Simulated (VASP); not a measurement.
A run of VASP 6.6.1 is set up as follows.

INCAR

```
  PREC = Accurate
  ENCUT = 600
  EDIFF = 1E-6
  ISMEAR = 0
  SIGMA = 0.03
  LREAL = False
  LASPH = True
  NELM = 80
  ALGO = Normal
  ISIF = 3
  LWAVE = False
  LCHARG = False
  GGA = PE
  IBRION = 2
  NSW = 90
  EDIFFG = -0.01
  LATTICE_CONSTRAINTS = .TRUE. .TRUE. .FALSE.
```

The input KPOINTS:

```
regular mesh
0
Gamma
  12 12 1
```

POSCAR

```
WSeS
1.0
    3.5375667200      0.0000000000      0.0000000000
   -1.7687833600      3.0636226500      0.0000000000
    0.0000000000      0.0000000000     21.3211447300
W S Se
1 1 1
Direct
    0.0000000000      0.0000000000      0.5000000000
    0.3333333300      0.6666666700      0.5778838300
    0.3333333300      0.6666666700      0.4221161700
```

Potentials or basis: VASP PAW PBE potentials, release 64 (W_sv, S, Se).

Command:

```sh
$ cat potpaw_PBE.64/W_sv/POTCAR potpaw_PBE.64/S/POTCAR potpaw_PBE.64/Se/POTCAR > POTCAR
$ mpirun -np 1 vasp_std > vasp.out
```

**Question.** Predict the space group after relaxing (to 0.05 Å).

**Answer.** P3m1 (No. 156).

**Question.** Estimate the relaxed cell.

**Answer.** a = 3.254 Å, b = 3.254 Å, c = 21.321 Å, α = 90.00°, β = 90.00°, γ = 120.00°.

**Question.** Estimate the relaxed volume.

**Answer.** 65.15 Å³/atom.

Forces on the atoms (eV/Å):
```
W    0.000  0.000  0.008
S    0.000  0.000 -0.003
Se   0.000  0.000 -0.005
```

Caveat: the volume moved by over 15 % at a fixed basis, so the end points are rough.

Time and hardware: the PBE cell relaxation behind this (3 atoms in its input) took 7.2 min of wall time on one MPI rank of Intel Xeon Platinum 8488C (Sapphire Rapids). The host was shared with other jobs.
